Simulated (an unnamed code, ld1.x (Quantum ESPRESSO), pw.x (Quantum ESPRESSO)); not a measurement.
## From atom to crystal: TM potential for hydrogen

ld1.x (Quantum ESPRESSO) 7.5 input, shortened:

```
&input
   title='H', zed=1., rel=1, dft='PBESOL', iswitch=3,
   config='1s1 2p-2'
 /
 &inputp
   pseudotype=2, tm=.true., lloc=-2, rcloc=1.20,
   nlcc=.false.
 /
2
1S  1  0   1.00   0.00  1.55  1.55  0.0
2P  2  1  -2.00  -0.20  1.60  1.60  0.0
 &test
   configts(1)='1s1'
 /
```

Crystal test: fcc H in pw.x 7.5, no spin, 18³ k-points, Fermi–Dirac smearing 0.01 Ry, cutoffs 35/140 Ry. The reference is all-electron LAPW (unnamed code) with the same functional, mesh and smearing; V0 and B0 come from Birch–Murnaghan fits to the pressures at five volumes. Errors are pseudo minus all-electron; Δ is the rms difference of the E(V) curves that follow from these fits, minima aligned, over ±6 % about the mean V0. Mesh and smearing are coarse, so the numbers serve the comparison and aren't converged zero-temperature values; the lattice is a test structure that the element need not adopt.

All-electron: a0 = 2.267 Å (V0 = 2.91 Å³/atom), B0 = 114.1 GPa.

Task: How far does the potential miss the all-electron equation of state?

Result: mean pressure error (GPa): +0.12; a0 (Å): 2.268; a0 error (%): +0.04; B0 error (%): -1.0; Δ (meV/atom): 0.1. The largest radius (1.60 bohr) exceeds half the bond length (1.52 bohr), so the spheres overlap, which is one possible source of error among others.

| V (Å³/atom) | P all-electron (GPa) | P pseudo (GPa) |
| --- | --- | --- |
| 2.771 | 6.23 | 6.31 |
| 2.844 | 2.90 | 3.00 |
| 2.917 | -0.10 | 0.02 |
| 2.990 | -2.80 | -2.66 |
| 3.063 | -5.23 | -5.08 |

Task: At the middle volume, how do free energy and pressure move when the wave cutoff is lowered (ecutrho kept at four times it)?

Result:

| cutoff (Ry) | shift of F (meV/atom) | shift of P (GPa) |
| --- | --- | --- |
| 21 | +31.5 | -6.16 |
| 28 | +2.4 | -1.01 |

The run at the middle volume (195 k-points, 3 iterations) took about 0.7 s on one core of a shared host (Neoverse-V1, 32 threads, 247 GiB, load 12).
